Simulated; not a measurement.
# Guessed and relaxed cells of SnBi2O

The cell of SnBi2O is invented: random cell by space group and Wyckoff sites (P4/mmm, No. 123). The dimensions are guesses.

POSCAR.start

```
Sn Bi O
1.0
     4.31421    0.00000    0.00000
     0.00000    4.31421    0.00000
     0.00000    0.00000    6.45755
Sn Bi O
1 2 1
Cartesian
  2.1571 2.1571 3.2288
  0.0000 0.0000 0.0000
  2.1571 2.1571 0.0000
  0.0000 0.0000 3.2288
```

The calculation used DFT PBE, scalar-relativistic, plane waves, PAW. Cutoff 420 eV, Gaussian smearing, Γ-centred meshes. Cell and atoms relax first on a coarse mesh and then on a finer one. In between, the cell is made exact in the group found at 0.06 Å. In metals the finer mesh still leaves noise of several meV/atom or more. The steps can't lower the symmetry of their start. No spin polarisation.

POSCAR.end

```
Sn Bi O
1.0
     4.33265    0.00000    0.00000
     0.00000    4.33265    0.00000
     0.00000    0.00000    5.87957
Sn Bi O
1 2 1
Direct
  0.50000 0.50000 0.50000
  0.00000 0.00000 0.00000
  0.50000 0.50000 0.00000
  0.00000 0.00000 0.50000
```

The symmetry stays P4/mmm (No. 123). The volume per atom shrinks by 8.2 %, from 30.0 to 27.6 Å³. The shortest distance goes from 3.05 Å (Sn–O and Bi–Bi) to 2.94 Å (Bi–O and Sn–Bi).

```yaml
Volume_per_atom: 27.59 Å³
Density: 8.31 g/cm³
Formation_energy: +0.19 eV/atom
Gap_on_the_10×10×8_mesh_of_the_4-atom_cell: 0 eV (a metal)
```

Formation energies are uncorrected and refer to the elements' standard structures at the same level (O₂ as a molecule). The references include grey tin. The separate elements lie lower, so it is unstable against them.

The last run used Gaussian smearing of 0.10 eV. These runs have no spin–orbit coupling, which can matter for Bi. Symmetry constrained the relaxation, so the result can be a saddle point. In all, the 3 runs took 50 s on 1 thread of Intel(R) Xeon(R) 6975P-C (Granite Rapids), on a shared host. Another cell of SnBi2O relaxed alike, in P6_3/mmc, lies 0.48 eV/atom lower, so this cell isn't the stable form at this level.
